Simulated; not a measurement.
A relaxation computed with an electronic-structure code, from input to last step.

```yaml
crystal:
  lattice:
    - [3.3473359215, 0.0, 0.0]
    - [-1.6736679607, 2.898877943, 0.0]
    - [0.0, 0.0, 8.2987775706]
  atoms:
    - { symbol: Li, position: [0.0, 0.0, 0.0] }
    - { symbol: Li, position: [0.0, 0.0, 0.5] }
    - { symbol: Fe, position: [0.3333333333, 0.6666666667, 0.75] }
    - { symbol: Fe, position: [0.6666666667, 0.3333333333, 0.25] }
    - { symbol: P, position: [0.3333333333, 0.6666666667, 0.25] }
    - { symbol: P, position: [0.6666666667, 0.3333333333, 0.75] }
basis:
  ecutwfc: 420
kpoints:
  mp_grid: { grid: [6, 6, 2] }
hamiltonian:
  xc: pbesol
scf:
  occupations: { method: gaussian, width: 0.1 }
  lower_state_search: "off"
output:
  forces: true
  stress: true
  eigenvalues: true
relax:
  adjacent_minimum: "off"
  f_tol: 0.04
  max_steps: 70
  cell: { stress_tol: 0.4 }
```

```bash
dft run input.yaml --threads 1 --pin off --max-ram 2560MiB --backend cpu --events-out ev --progress --plain --runs-dir out
```

Computed with DFT PBEsol, scalar-relativistic, plane waves, PAW.

Of 16 frames 10 are shown, positions in Å and forces in eV/Å; the SCF threshold varies from step to step. Steps run on the plane waves of an earlier cell, with a Pulay correction in the pressure. The basis is chosen afresh for the last frame, the zero of the energies, and at times for earlier ones too; energy and pressure step there, also at an unchanged geometry. Here that happened at step 13 (-15 meV/atom, 1.9 GPa); the frames before carry an error of that size.

```xyz
6
Lattice="3.3473 0.0000 0.0000 -1.6737 2.8989 0.0000 0.0000 0.0000 8.2988" Properties=species:S:1:pos:R:3:forces:R:3 pbc="T T T" step=1 free_energy_over_end_meV_per_atom=522.49 pressure_GPa=25.62
Li    0.0000    0.0000    0.0000    0.0000    0.0000    0.0000
Li    0.0000    0.0000    4.1494    0.0000    0.0000    0.0000
Fe    0.0000    1.9326    6.2241    0.0000    0.0000    0.0000
Fe    1.6737    0.9663    2.0747    0.0000    0.0000    0.0000
P     0.0000    1.9326    2.0747    0.0000    0.0000    0.0000
P     1.6737    0.9663    6.2241    0.0000    0.0000    0.0000
6
Lattice="3.5926 0.0000 0.0000 -1.7963 3.1113 0.0000 0.0000 0.0000 7.7964" Properties=species:S:1:pos:R:3:forces:R:3 pbc="T T T" step=3 free_energy_over_end_meV_per_atom=272.66 pressure_GPa=1.80
Li    0.0000    0.0000    0.0000    0.0000    0.0000    0.0000
Li    0.0000    0.0000    3.8982    0.0000    0.0000    0.0000
Fe    0.0000    2.0742    5.8473    0.0000    0.0000    0.0000
Fe    1.7963    1.0371    1.9491    0.0000    0.0000    0.0000
P     0.0000    2.0742    1.9491    0.0000    0.0000    0.0000
P     1.7963    1.0371    5.8473    0.0000    0.0000    0.0000
6
Lattice="3.6384 0.0000 0.0000 -1.8192 3.1510 0.0000 0.0000 0.0000 7.3914" Properties=species:S:1:pos:R:3:forces:R:3 pbc="T T T" step=4 free_energy_over_end_meV_per_atom=249.91 pressure_GPa=-0.28
Li    0.0000    0.0000    0.0000    0.0000    0.0000    0.0000
Li    0.0000    0.0000    3.6957    0.0000    0.0000    0.0000
Fe    0.0000    2.1006    5.5435    0.0000    0.0000    0.0000
Fe    1.8192    1.0503    1.8478    0.0000    0.0000    0.0000
P     0.0000    2.1006    1.8478    0.0000    0.0000    0.0000
P     1.8192    1.0503    5.5435    0.0000    0.0000    0.0000
6
Lattice="3.6947 0.0000 0.0000 -1.8473 3.1997 0.0000 0.0000 0.0000 6.5817" Properties=species:S:1:pos:R:3:forces:R:3 pbc="T T T" step=6 free_energy_over_end_meV_per_atom=185.79 pressure_GPa=-1.99
Li    0.0000    0.0000    0.0000    0.0000    0.0000    0.0000
Li    0.0000    0.0000    3.2909    0.0000    0.0000    0.0000
Fe    0.0000    2.1331    4.9363    0.0000    0.0000    0.0000
Fe    1.8473    1.0666    1.6454    0.0000    0.0000    0.0000
P     0.0000    2.1331    1.6454    0.0000    0.0000    0.0000
P     1.8473    1.0666    4.9363    0.0000    0.0000    0.0000
6
Lattice="3.7403 0.0000 0.0000 -1.8702 3.2392 0.0000 0.0000 0.0000 5.7665" Properties=species:S:1:pos:R:3:forces:R:3 pbc="T T T" step=8 free_energy_over_end_meV_per_atom=85.61 pressure_GPa=-1.72
Li    0.0000    0.0000    0.0000    0.0000    0.0000    0.0000
Li    0.0000    0.0000    2.8833    0.0000    0.0000    0.0000
Fe    0.0000    2.1595    4.3249    0.0000    0.0000    0.0000
Fe    1.8702    1.0797    1.4416    0.0000    0.0000    0.0000
P     0.0000    2.1595    1.4416    0.0000    0.0000    0.0000
P     1.8702    1.0797    4.3249    0.0000    0.0000    0.0000
6
Lattice="3.7630 0.0000 0.0000 -1.8815 3.2588 0.0000 0.0000 0.0000 5.3621" Properties=species:S:1:pos:R:3:forces:R:3 pbc="T T T" step=9 free_energy_over_end_meV_per_atom=36.67 pressure_GPa=0.31
Li    0.0000    0.0000    0.0000    0.0000    0.0000    0.0000
Li    0.0000    0.0000    2.6811    0.0000    0.0000    0.0000
Fe    0.0000    2.1726    4.0216    0.0000    0.0000    0.0000
Fe    1.8815    1.0863    1.3405    0.0000    0.0000    0.0000
P     0.0000    2.1726    1.3405    0.0000    0.0000    0.0000
P     1.8815    1.0863    4.0216    0.0000    0.0000    0.0000
6
Lattice="3.8079 0.0000 0.0000 -1.9039 3.2977 0.0000 0.0000 0.0000 5.0534" Properties=species:S:1:pos:R:3:forces:R:3 pbc="T T T" step=11 free_energy_over_end_meV_per_atom=16.57 pressure_GPa=0.81
Li    0.0000    0.0000    0.0000    0.0000    0.0000    0.0000
Li    0.0000    0.0000    2.5267    0.0000    0.0000    0.0000
Fe    0.0000    2.1985    3.7901    0.0000    0.0000    0.0000
Fe    1.9039    1.0992    1.2634    0.0000    0.0000    0.0000
P     0.0000    2.1985    1.2634    0.0000    0.0000    0.0000
P     1.9039    1.0992    3.7901    0.0000    0.0000    0.0000
6
Lattice="3.8214 0.0000 0.0000 -1.9107 3.3095 0.0000 0.0000 0.0000 5.0235" Properties=species:S:1:pos:R:3:forces:R:3 pbc="T T T" step=13 free_energy_over_end_meV_per_atom=1.49 pressure_GPa=1.94
Li    0.0000    0.0000    0.0000    0.0000    0.0000    0.0000
Li    0.0000    0.0000    2.5118    0.0000    0.0000    0.0000
Fe    0.0000    2.2063    3.7676    0.0000    0.0000    0.0000
Fe    1.9107    1.1032    1.2559    0.0000    0.0000    0.0000
P     0.0000    2.2063    1.2559    0.0000    0.0000    0.0000
P     1.9107    1.1032    3.7676    0.0000    0.0000    0.0000
6
Lattice="3.8461 0.0000 0.0000 -1.9231 3.3308 0.0000 0.0000 0.0000 4.9973" Properties=species:S:1:pos:R:3:forces:R:3 pbc="T T T" step=14 free_energy_over_end_meV_per_atom=0.07 pressure_GPa=0.27
Li    0.0000    0.0000    0.0000    0.0000    0.0000    0.0000
Li    0.0000    0.0000    2.4986    0.0000    0.0000    0.0000
Fe    0.0000    2.2206    3.7480    0.0000    0.0000    0.0000
Fe    1.9231    1.1103    1.2493    0.0000    0.0000    0.0000
P     0.0000    2.2206    1.2493    0.0000    0.0000    0.0000
P     1.9231    1.1103    3.7480    0.0000    0.0000    0.0000
6
Lattice="3.8505 0.0000 0.0000 -1.9252 3.3346 0.0000 0.0000 0.0000 4.9916" Properties=species:S:1:pos:R:3:forces:R:3 pbc="T T T" step=16 free_energy_over_end_meV_per_atom=0.00 pressure_GPa=0.01
Li    0.0000    0.0000    0.0000    0.0000    0.0000    0.0000
Li    0.0000    0.0000    2.4958    0.0000    0.0000    0.0000
Fe    0.0000    2.2231    3.7437    0.0000    0.0000    0.0000
Fe    1.9252    1.1115    1.2479    0.0000    0.0000    0.0000
P     0.0000    2.2231    1.2479    0.0000    0.0000    0.0000
P     1.9252    1.1115    3.7437    0.0000    0.0000    0.0000
```

The start puts this composition into another compound's structure type, which needn't suit it. At the end the space group is P6_3/mmc (tolerance 0.05 Å).

The run took 45 s on 1 thread of Arm Neoverse V1, with other jobs on the host, peak memory 0.36 GiB.

The k mesh is coarse. Spin polarisation was left out, and a magnetic state may lie lower.